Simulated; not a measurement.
# CdI2-type VP2

Level of theory: DFT, PBE, scalar-relativistic, collinear spin; plane waves to 420 eV with PAW datasets, Γ-centred 12×12×8 mesh, 0.05 eV Gaussian smearing; PAW files: the program's generated set soft_2.

```cif
data_structure
_symmetry_space_group_name_H-M 'P-3m1'
_symmetry_Int_Tables_number 164
_cell_length_a 3.0020
_cell_length_b 3.0020
_cell_length_c 5.2146
_cell_angle_alpha 90.000
_cell_angle_beta 90.000
_cell_angle_gamma 120.000
_cell_volume 40.70
loop_
_atom_site_label
_atom_site_type_symbol
_atom_site_symmetry_multiplicity
_atom_site_Wyckoff_symbol
_atom_site_fract_x
_atom_site_fract_y
_atom_site_fract_z
_atom_site_occupancy
V1 V 1 a 0.00000 0.00000 0.00000 1
P1 P 2 d 0.33333 0.66667 0.31736 1
```

The structure was built from a prototype; whether the compound forms in it isn't claimed.

Magnetic state: non-magnetic, site spin moments none.

Question: Which orbitals carry the states at the Fermi level, and how many states are there?

Answer: Within 0.1 eV of it: V 3d 58 %, P 3p 36 % (shares among the projected shells; no valence p shell of V is among them). The density of states at the Fermi level is about 1.4 states/eV per cell, averaged over 0.3 eV.

Density of states (tetrahedra, averaged over 0.5 eV; states/eV per cell of 3 atoms; energy in eV from the Fermi level; projections on Löwdin-orthogonalised atomic orbitals, summed over sites):

| E | total | P 3p | V 3d up | V 3d down | P 3s | V 4s |
| --- | --- | --- | --- | --- | --- | --- |
| -6.60 | 0.35 | 0.27 | 0.02 | 0.02 | 0.02 | 0.01 |
| -6.10 | 0.95 | 0.77 | 0.05 | 0.05 | 0.05 | 0.03 |
| -5.60 | 1.26 | 0.98 | 0.07 | 0.07 | 0.06 | 0.05 |
| -5.10 | 1.81 | 1.28 | 0.15 | 0.15 | 0.12 | 0.07 |
| -4.60 | 1.57 | 1.07 | 0.15 | 0.15 | 0.13 | 0.04 |
| -4.10 | 1.09 | 0.78 | 0.09 | 0.09 | 0.08 | 0.02 |
| -3.60 | 0.68 | 0.52 | 0.05 | 0.05 | 0.04 | 0.01 |
| -3.10 | 0.71 | 0.50 | 0.07 | 0.07 | 0.03 | 0.02 |
| -2.60 | 1.71 | 1.00 | 0.26 | 0.26 | 0.08 | 0.05 |
| -2.10 | 2.76 | 1.41 | 0.52 | 0.52 | 0.14 | 0.04 |
| -1.60 | 3.00 | 1.29 | 0.71 | 0.71 | 0.15 | 0.02 |
| -1.10 | 3.01 | 1.11 | 0.85 | 0.85 | 0.08 | 0.01 |
| -0.60 | 2.10 | 0.65 | 0.66 | 0.66 | 0.07 | 0.00 |
| -0.10 | 1.38 | 0.48 | 0.39 | 0.39 | 0.08 | 0.00 |
| 0.40 | 1.46 | 0.37 | 0.49 | 0.49 | 0.05 | 0.00 |
| 0.90 | 1.56 | 0.42 | 0.51 | 0.51 | 0.07 | 0.01 |
| 1.40 | 1.93 | 0.56 | 0.60 | 0.60 | 0.10 | 0.01 |
| 1.90 | 1.96 | 0.48 | 0.68 | 0.68 | 0.07 | 0.01 |
| 2.40 | 2.66 | 0.75 | 0.84 | 0.84 | 0.13 | 0.03 |
| 2.90 | 2.71 | 0.92 | 0.72 | 0.72 | 0.19 | 0.05 |
| 3.40 | 1.47 | 0.60 | 0.29 | 0.29 | 0.14 | 0.05 |
| 3.90 | 1.98 | 0.87 | 0.35 | 0.35 | 0.15 | 0.09 |

With 23 valence electrons in the calculation's cell and no magnetic order, the bands, two electrons each, can't all be full or empty: band theory demands a metal. (Only strong correlation, outside this picture, could make a Mott insulator of it.)

The run behind this (3 atoms in its input, 2 SCF iterations) took 31 s of wall time on 2 threads of Arm Neoverse V1, with a peak memory of 0.63 GiB. The command was `dft run input.yaml --threads 2 --pin off --max-ram 2662MiB --backend cpu --events-out ev --progress --plain --runs-dir out`. The host was shared with other jobs. The program was a development build.
